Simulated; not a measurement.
Level of theory: DFT PBE, scalar-relativistic, plane waves, PAW. All cells share a 420 eV cutoff and Γ-centred k meshes spaced about 0.3 Å⁻¹ or finer (0.25 for metals, 2π included). No spin polarisation in the final relaxations.

These are static total energies at zero pressure. All come from trial cells, and lower structures may exist.

Question: Which of these relaxed structures of Zn3S4 is the lowest in energy?
A.

```cif
data_structure
_symmetry_space_group_name_H-M 'P-43m'
_symmetry_Int_Tables_number 215
_cell_length_a 5.3096
_cell_length_b 5.3096
_cell_length_c 5.3096
_cell_angle_alpha 90.000
_cell_angle_beta 90.000
_cell_angle_gamma 90.000
_cell_volume 149.69
loop_
_atom_site_label
_atom_site_type_symbol
_atom_site_symmetry_multiplicity
_atom_site_Wyckoff_symbol
_atom_site_fract_x
_atom_site_fract_y
_atom_site_fract_z
_atom_site_occupancy
Zn1 Zn 3 d 0.00000 0.00000 0.50000 1
S1 S 4 e 0.74397 0.74397 0.74397 1
```

B.

```cif
data_structure
_symmetry_space_group_name_H-M 'I-4m2'
_symmetry_Int_Tables_number 119
_cell_length_a 3.9383
_cell_length_b 3.9383
_cell_length_c 19.6617
_cell_angle_alpha 90.000
_cell_angle_beta 90.000
_cell_angle_gamma 90.000
_cell_volume 304.96
loop_
_atom_site_label
_atom_site_type_symbol
_atom_site_symmetry_multiplicity
_atom_site_Wyckoff_symbol
_atom_site_fract_x
_atom_site_fract_y
_atom_site_fract_z
_atom_site_occupancy
Zn1 Zn 4 e 0.00000 0.00000 0.36348 1
Zn2 Zn 2 a 0.00000 0.00000 0.00000 1
S1 S 4 f 0.00000 0.50000 0.19767 1
S2 S 4 f 0.50000 0.00000 0.06757 1
```

C.

```cif
data_structure
_symmetry_space_group_name_H-M 'Cmm2'
_symmetry_Int_Tables_number 35
_cell_length_a 7.0871
_cell_length_b 7.8655
_cell_length_c 6.3410
_cell_angle_alpha 90.000
_cell_angle_beta 90.000
_cell_angle_gamma 90.000
_cell_volume 353.47
loop_
_atom_site_label
_atom_site_type_symbol
_atom_site_symmetry_multiplicity
_atom_site_Wyckoff_symbol
_atom_site_fract_x
_atom_site_fract_y
_atom_site_fract_z
_atom_site_occupancy
Zn1 Zn 4 c 0.25000 0.25000 0.48004 1
Zn2 Zn 2 b 0.50000 0.00000 0.18219 1
S1 S 4 d 0.15081 0.00000 0.68841 1
S2 S 4 e 0.50000 0.26600 0.24045 1
```

Answer: B. It has space group I-4m2 (No. 119); the next, C, with space group Cmm2 (No. 35), lies 144 meV/atom higher. Counting S atoms around Zn (those within 1.25 times the shortest such distance or 1.15 times the sum of covalent radii, 1.27 where that leaves under three; a slash parts the counts of unlike sites), the lowest has Zn 4 and the next has Zn 2/4. The lowest and the next both hold S–S pairs.

Weakly bound directions are ill-defined at this level, which has no dispersion term (Cmm2), and this can change margins and order among such cells. With atoms moved at random, I-4m2 (by 30 meV/atom) fell into a lower structure. Without a clear test, and held by symmetry: Cmm2 and P-43m. Some candidate types were left out of the draw beforehand, so a known form may be missing.

Time and hardware: 6 of the runs behind this (PBE cell relaxation; inputs of 7 atoms) needed 11 s to 4.7 min of wall time each (median 55 s), on one thread of Arm Neoverse V1. Launch command: `dft run input.yaml --threads 1 --pin off --max-ram 2560MiB --backend cpu --events-out ev --progress --plain --runs-dir out`. The hosts were shared, so the times are rough. The program was a development build.
